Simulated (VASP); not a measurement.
Input of a VASP 6.6.1 run:

INCAR

```
SYSTEM = SmS
PREC     = Accurate       ! precision mode
ENCUT    = 600            ! plane-wave cutoff, eV
EDIFF    = 1E-7           ! SCF threshold, eV
ISMEAR   = -1             ! smearing method
SIGMA    = 0.05           ! smearing width, eV
LREAL    = .False.        ! projectors in reciprocal space
LASPH    = .True.         ! aspherical terms in the spheres
NELM     = 100            ! most SCF steps
ALGO     = Normal         ! electronic algorithm
ISIF     = 3              ! what is computed and relaxed
LWAVE    = .False.        ! write WAVECAR
LCHARG   = .False.        ! write CHGCAR
ISPIN    = 2              ! spin polarisation
MAGMOM   = 5 0            ! initial moments
LORBIT   = 11             ! projections on sites
LMAXMIX  = 6              ! l up to which the mixer works
GGA      = MK             ! functional
LUSE_VDW = .True.       
AGGAC    = 0.0          
PARAM1   = 0.1234       
PARAM2   = 0.711357     
ZAB_VDW  = -1.8867      
IBRION   = 2              ! ionic algorithm
NSW      = 40             ! ionic steps
EDIFFG   = -0.02          ! ionic threshold
```

Contents of KPOINTS:

```
Automatic mesh
0
Gamma
  5 5 5
  0 0 0
```

POSCAR

```
SmS
1.0
    0.0000000000      3.2996728900      3.2996728900
    3.2996728900      0.0000000000      3.2996728900
    3.2996728900      3.2996728900      0.0000000000
Sm S
1 1
Direct
    0.0000000000      0.0000000000      0.0000000000
    0.2500000000      0.2500000000      0.2500000000
```

Potentials or basis: VASP PAW PBE potentials, release 64 (Sm, S).

Launch:

```console
$ cat potpaw_PBE.64/Sm/POTCAR potpaw_PBE.64/S/POTCAR > POTCAR
$ mpirun -np 1 vasp_std > vasp.out
```

(1) Predict the net moment.

(2) Predict the relaxed cell.

(3) What does it give for the space group after relaxing (to 0.05 Å)?

(4) Estimate the band gap on the k mesh.

Answers

(1) -6.00 μB per cell.

(2) a = 4.536 Å, b = 4.536 Å, c = 4.536 Å, α = 60.00°, β = 60.00°, γ = 60.00°.

(3) F-43m (No. 216).

(4) none (metal or under the smearing width).

Caveat: the magnetic or orbital state may not be the lowest; spin-orbit coupling is left out, which moves the levels of the heavy elements; without U or exact exchange the f levels are misplaced, which can close gaps and shift moments and volumes.

The rev-vdW-DF2 cell relaxation behind this (2 atoms in its input) took 9.2 min on one MPI rank of Intel Xeon 6975P-C (Granite Rapids). The host was shared with other jobs, which can slow a run.
